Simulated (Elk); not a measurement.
# Band table of a virtual crystal with nuclear charges 75.99

```
cell (Å)
  0.0000 1.9260 1.9260
  1.9260 0.0000 1.9260
  1.9260 1.9260 0.0000
atom  nuclear charge  fractional position
  1  75.99  0.0000 0.0000 0.0000
```

The cell is a prototype at a set volume, not relaxed; it needn't be the stable phase.

Computed with Elk 11.2.3 (with local patches); functional LDA, scalar-relativistic. Settings: a Γ-centred 17×17×17 k mesh, Fermi–Dirac smearing of 0.082 eV, R·Kmax = 7.5, lmax = 8, sphere radii Z=75.99 2.38 bohr, no spin polarisation. Methods: all-electron APW+lo with Dirac cores.

This run: fcc structure.

Fractional nuclear charges stand for the mean of neighbouring elements (virtual-crystal approximation).

Spin–orbit coupling is left out of the bands (the Dirac cores keep it), which matters for the heavy atoms. Elk's basis wasn't converged run by run.

Path points, in fractions of the reciprocal vectors: Γ (0.000, 0.000, 0.000), X (0.500, 0.000, 0.500), U (0.625, 0.250, 0.625), K (0.375, 0.375, 0.750), L (0.500, 0.500, 0.500), W (0.500, 0.250, 0.750). The distance column jumps between branches of the path. Levels in eV from the Fermi level; bands 12 to 17, counted from the lowest band of the run. The gap is zero.

```
# k(1/Å) point b12 b13 b14 b15 b16 b17
0.000 Γ -10.65 -2.93 -2.93 -2.93 0.07 0.07
0.233 - -10.33 -3.20 -2.75 -2.75 -0.25 0.16
0.466 - -9.44 -3.87 -2.20 -2.20 -1.04 0.44
0.699 - -8.19 -4.70 -1.91 -1.30 -1.30 0.87
0.932 - -7.15 -5.51 -2.06 -0.13 -0.13 1.38
1.165 - -6.99 -6.15 -0.78 1.23 1.23 1.88
1.398 - -7.25 -6.55 1.23 2.27 2.53 2.53
1.631 X -7.40 -6.69 2.34 2.41 3.12 3.12
1.823 - -7.23 -6.53 0.91 2.07 3.01 4.74
2.016 - -6.83 -6.03 -0.64 1.25 2.66 6.82
2.208 U -6.34 -5.27 -1.96 0.32 2.08 6.99
3.207 K -6.34 -5.27 -1.96 0.32 2.08 6.99
3.423 - -5.73 -4.52 -3.09 -0.57 1.30 5.82
3.639 - -5.39 -4.14 -3.85 -1.16 0.42 5.08
3.855 - -6.00 -4.24 -3.57 -1.44 -0.48 3.88
4.072 - -7.20 -4.26 -2.89 -1.38 -1.29 2.27
4.288 - -8.49 -3.97 -2.44 -1.98 -1.01 0.90
4.504 - -9.61 -3.52 -2.50 -2.47 -0.55 0.21
4.720 - -10.38 -3.11 -2.82 -2.78 -0.11 0.07
4.937 Γ -10.65 -2.93 -2.93 -2.93 0.07 0.07
5.172 - -10.33 -3.12 -2.79 -2.79 -0.03 -0.03
5.408 - -9.46 -3.49 -2.51 -2.51 -0.14 -0.14
5.643 - -8.37 -3.57 -2.46 -2.46 0.23 0.23
5.878 - -7.68 -2.73 -2.69 -2.69 1.14 1.14
6.114 - -7.53 -2.96 -2.96 -1.11 2.04 2.04
6.349 L -7.54 -3.07 -3.07 -0.16 2.44 2.44
6.541 - -7.33 -3.27 -2.88 -0.78 2.38 3.22
6.734 - -6.76 -3.83 -2.35 -1.80 2.23 4.73
6.926 - -5.96 -4.51 -2.74 -1.55 2.03 6.37
7.118 - -5.09 -5.09 -3.45 -0.81 2.09 7.73
7.310 - -5.48 -4.36 -3.90 -0.67 2.71 8.16
7.503 W -5.62 -4.05 -4.05 -0.80 3.10 9.19
7.707 - -5.99 -5.18 -2.66 -0.21 3.12 8.53
7.910 - -6.67 -6.01 -1.04 0.96 3.12 6.71
8.114 - -7.20 -6.52 0.75 2.00 3.11 4.76
8.318 X -7.40 -6.69 2.34 2.41 3.12 3.12
```

The Elk run behind this took 48 s on one thread of Arm Neoverse N1. Launch command: `OMP_NUM_THREADS=1 elk`. The host was shared with other jobs, which can slow a run.
